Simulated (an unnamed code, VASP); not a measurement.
# CuO in VASP and in the unnamed code

INCAR

```
  ALGO = Normal
  EDIFF = 1E-6
  ENCUT = 520
  ISIF = 2
  ISMEAR = -1
  LASPH = True
  LCHARG = True
  LDAU = True
  LDAUJ = 0 0
  LDAUL = 2 -1
  LDAUPRINT = 1
  LDAUTYPE = 2
  LDAUU = 2 0
  LELF = True
  LMAXMIX = 4
  LREAL = False
  LVHAR = True
  LWAVE = False
  NBANDS = 25
  NELM = 150
  PREC = Accurate
  SIGMA = 0.05
```

Contents of KPOINTS:

```
k-points
0
Gamma
  10 10 6
```

POSCAR

```
CuO
1.0
    3.1795331000      0.0000000000      0.0000000000
   -1.5897665500      2.7535564400      0.0000000000
    0.0000000000      0.0000000000      4.4314907300
Cu O
2 2
Direct
    0.0000000000      0.0000000000      0.0000000000
    0.0000000000      0.0000000000      0.5000000000
    0.3333333333      0.6666666667      0.2500000000
    0.6666666667      0.3333333333      0.7500000000
```

Contents of input.yaml:

```yaml
crystal:
  lattice:
    - [3.1795331, 0.0, 0.0]
    - [-1.58976655, 2.75355644, 0.0]
    - [0.0, 0.0, 4.43149073]
  atoms:
    - { symbol: Cu, position: [0.0, 0.0, 0.0] }
    - { symbol: Cu, position: [0.0, 0.0, 0.5] }
    - { symbol: O, position: [0.3333333333, 0.6666666667, 0.25] }
    - { symbol: O, position: [0.6666666667, 0.3333333333, 0.75] }
hamiltonian:
  xc: lda
  pseudopotentials: { kind: paw }
  hubbard: { sites: [{ species: Cu, l: d, u_eff: 2.0 }] }
kpoints:
  mp_grid: { grid: [10, 10, 6] }
scf:
  occupations: { method: fermi_dirac, width: 0.05 }
  n_extra_bands: 10
output:
  forces: true
  stress: true
  eigenvalues: true
  dos: { projected: true, de: 0.05, nscf_kmesh: { grid: [15, 15, 9] } }
```

Measurements of this composition are mostly on another form, of space group No. 15.

Alike in both runs: functional LDA; k mesh 10 × 10 × 6; occupations fermi-dirac, width 0.05 eV; no spin polarisation; Hubbard terms Cu d U = 2.0 eV.

```csv
,VASP,unnamed code
version,VASP 6.6.1,unnamed code
potentials or method,"VASP PAW LDA potentials, release 64 (Cu, O)",unnamed-code PAW
plane-wave cutoff (eV),520,420
valence electrons in the cell,34,50
task,single point,projected density of states
```

|  | VASP | unnamed code | unnamed code less VASP |
| --- | --- | --- | --- |
| gap on the k mesh at the Fermi level (eV) | none | none | - |
| pressure (GPa) | -11.5 | -9.1 | +2.47 |
| largest component of the traceless stress (GPa) | 28.35 | 28.28 | -0.064 |

The programs project onto different local orbitals, so the same U acts differently. A gap of «none» marks a metal or a gap that the smearing closes. The two sets of potentials don't hold the same shells in valence.

Caveats: the run has no spin polarisation; U without spin polarisation on a metal has little footing; the pressure holds a Pulay correction of +1.0 GPa for the finite cutoff (unnamed code); the PAW data sets come from PBE, with cores solved anew for the run's functional, which leaves a small shift of forces and pressure (unnamed code); the density of states is complete only up to the lowest level of the last band computed (unnamed code).

Cost of the runs:

- unnamed code: 6.9 s of wall time on 2 threads of an Arm Neoverse V2, started by `dft run input.yaml --threads 2 --pin off --max-ram 5632MiB --backend cpu --events-out ev --progress --plain --runs-dir out`.

Each run was timed once on a shared host, so it is rough. A time includes anything else that the run computed. The unnamed code was a development build. These times show the scale of the cost.
